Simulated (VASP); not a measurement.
**From VASP inputs to the unnamed code: InP (strained wurtzite)**

INCAR

```
PREC = Accurate
ENCUT = 520
NSW = 0
EDIFF = 1E-7
ISMEAR = -1
LASPH = .TRUE.
IBRION = -1
LELF = .TRUE.
NELM = 120
LWAVE = .FALSE.
LREAL = .FALSE.
LCHARG = .TRUE.
SIGMA = 0.02
ISIF = 2
GGA = PE
NBANDS = 26
```

KPOINTS

```
KPOINTS created by Atomic Simulation Environment
0
Gamma
12 12 4
0 0 0
```

KPOINTS_OPT

```
special points
6
Reciprocal
0.0000000000 0.0000000000 0.0000000000 1
0.5000000000 0.0000000000 0.0000000000 1
0.3333333333 0.3333333333 0.0000000000 1
0.0000000000 0.0000000000 0.5000000000 1
0.5000000000 0.0000000000 0.5000000000 1
0.3333333333 0.3333333333 0.5000000000 1
```

POSCAR

```
In P
 1.0000000000000000
     4.1702585896824109    0.0000000000288674    0.0000000000000000
    -2.0851292948662055    3.6115498790007994    0.0000000000000000
     0.0000000000000000    0.0000000000000000    6.9133284928999998
 In  P
   2   2
Cartesian
 -0.0000000000166664  2.4076999193434880  0.0068974850833098
  2.0851292948328726  1.2038499596861780  3.4635617315333107
 -0.0000000000166664  2.4076999193434880  2.5856006997541905
  2.0851292948328726  1.2038499596861780  6.0422649462041900
```

VASP ran with the recommended PBE PAW datasets (36 valence electrons in the cell).

**Question.** Translate these files to an unnamed-code input.

**Answer.** 

```yaml
crystal:
  lattice:
    - [4.1702585897, 0.0, 0.0]
    - [-2.0851292949, 3.611549879, 0.0]
    - [0.0, 0.0, 6.9133284929]
  atoms:
    - { symbol: In, position: [0.3333333333, 0.6666666667, 0.0009977083] }
    - { symbol: In, position: [0.6666666667, 0.3333333333, 0.5009977083] }
    - { symbol: P, position: [0.3333333333, 0.6666666667, 0.3740022917] }
    - { symbol: P, position: [0.6666666667, 0.3333333333, 0.8740022917] }
kpoints:
  mp_grid: { grid: [12, 12, 4] }
  band_path:
    path:
      - [0.0, 0.0, 0.0]
      - [0.5, 0.0, 0.0]
      - [0.3333333333, 0.3333333333, 0.0]
      - [0.0, 0.0, 0.5]
      - [0.5, 0.0, 0.5]
      - [0.3333333333, 0.3333333333, 0.5]
    npoints: 1
hamiltonian:
  xc: pbe
scf:
  occupations: { method: fermi_dirac, width: 0.02 }
  n_extra_bands: 5
output:
  forces: true
  stress: true
  eigenvalues: true
```

Other inputs would serve too.

```
                              VASP  unnamed
gap between bands v and c  0.55 eV  0.56 eV
         least direct gap  0.55 eV  0.56 eV
                 pressure  0.9 GPa  1.0 GPa
```

Each program uses its own PAW datasets. VASP's cell holds 36 valence electrons and the unnamed code's 36. The unnamed code's stress includes a Pulay correction; VASP's doesn't.

The PBE single point behind this (4 atoms in its input) needed 2.2 min of wall time on one MPI rank of Intel Xeon Platinum 8488C. Command: `mpirun -np 1 vasp_std`. The host was shared, so the time is rough.
